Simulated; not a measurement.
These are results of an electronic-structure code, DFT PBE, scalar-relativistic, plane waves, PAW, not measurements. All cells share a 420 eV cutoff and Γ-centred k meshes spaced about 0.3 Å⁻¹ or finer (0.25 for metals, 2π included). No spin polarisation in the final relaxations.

All energies are static (0 K, no zero-point motion). All come from trial cells, and lower structures may exist.

Problem. Order these relaxed structures of Bi2S3 by energy, lowest first, with the energy over the lowest of them.
A.

```
CELL_PARAMETERS angstrom
4.05582 0.00000 0.00000
-2.02791 3.51244 0.00000
0.00000 0.00000 10.40182
ATOMIC_POSITIONS crystal
Bi 0.33333 0.66667 0.18063
Bi 0.66667 0.33333 0.81937
S 0.33333 0.66667 0.68138
S 0.66667 0.33333 0.31862
S 0.00000 0.00000 0.00000
```

B.

```
CELL_PARAMETERS angstrom
7.92013 0.00000 0.00000
0.00000 7.92013 0.00000
0.00000 0.00000 3.98785
ATOMIC_POSITIONS crystal
Bi 0.69928 0.19928 0.93002
Bi 0.19928 0.30072 0.06998
Bi 0.30072 0.80072 0.93002
Bi 0.80072 0.69928 0.06998
S 0.50000 0.50000 0.00000
S 0.00000 0.00000 0.00000
S 0.85962 0.35962 0.45456
S 0.35962 0.14038 0.54544
S 0.14038 0.64038 0.45456
S 0.64038 0.85962 0.54544
```

Solution. A (0 meV/atom), B (158 meV/atom). Forms: A P-3m1; B P-42_1m. Counting S atoms around Bi (those within 1.25 times the shortest such distance or 1.15 times the sum of covalent radii; a plus sign parts nearer from farther groups): A has Bi 3+3; B has Bi 4+2.

Weakly bound directions are ill-defined at this level, which has no dispersion term (P-3m1), and this can change margins and order among such cells. Spin–orbit coupling, which can matter for Bi, is left out. With atoms moved at random, P-3m1 came back. Without a clear test, and held by symmetry: P-42_1m. The part of the Crystallography Open Database at hand lists Bi2S3 in space group No. 62, which no cell shown has. Some types were kept out of the candidates beforehand, so the set may lack a known form.

Cost: 4 of the runs behind this (PBE cell relaxation; inputs of 5 to 10 atoms) took 31 s to 14 min of wall time each, on one thread of Arm Neoverse V1. Launch command: `dft run input.yaml --threads 1 --pin off --max-ram 2560MiB --backend cpu --events-out ev --progress --plain --runs-dir out`. The hosts were shared, and the program was a development build.
